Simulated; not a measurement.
Computed with DFT PBE, scalar-relativistic, plane waves, PAW. Cutoff 420 eV, Γ-centred meshes of about 0.25 Å⁻¹ or finer for metals and 0.3 Å⁻¹ for insulators (2π included), Gaussian smearing. No spin polarisation.

All energies are static (0 K, no zero-point motion).

Two forms of SnSe2 were relaxed alike.

A.

Space group C2/m (No. 12). a = 6.702 Å, b = 3.869 Å, c = 8.085 Å, α = 90.00°, β = 105.55°, γ = 90.00°
```tsv
atom	site	symmetry	x	y	z
Sn	2a	2/m	0.0000	0.0000	0.0000
Se	4i	m	0.3995	0.0000	0.2047
```

B.

Space group P6_3mc (No. 186). a = 3.871 Å, b = 3.871 Å, c = 14.053 Å, α = 90.00°, β = 90.00°, γ = 120.00°
```tsv
atom	site	symmetry	x	y	z
Sn	2b	3m.	0.6667	0.3333	0.0000
Se	2b	3m.	0.3333	0.6667	0.8865
Se	2a	3m.	0.0000	0.0000	0.1135
```

Question: Which would you expect to be lower, and how large is the difference?

Answer: They are level within the accuracy (2 meV/atom apart, with B the lower in these runs). A has space group C2/m (No. 12), 33.7 Å³/atom and a gap of 0.75 eV on its mesh; B has space group P6_3mc (No. 186), 30.4 Å³/atom and a gap of 0.67 eV. Counting Se atoms around Sn (those within 1.25 times the shortest such distance or 1.15 times the sum of covalent radii, 1.27 where that leaves under three), A and B both have Sn 6. Both come from trial cells of a structure search. The part of the Crystallography Open Database at hand lists SnSe2 in space group No. 164, which no cell shown has.

Weakly bound directions are ill-defined at this level, which has no dispersion term (C2/m, P6_3mc), and this can change margins and order among such cells. Kohn–Sham gaps at this level usually fall short of measured ones. With atoms moved at random, B came back. A had no clear such test and can be a saddle point.

Cost: of two of the runs behind this (PBE cell relaxation; inputs of 3 to 6 atoms), the shorter took 8.1 s of wall time and the longer 1.9 min, on one thread of AMD EPYC 9R45 (Zen 5). Launch command: `dft run input.yaml --threads 1 --pin off --max-ram 2560MiB --backend cpu --events-out ev --progress --plain --runs-dir out`. The hosts were shared, and the program was a development build.
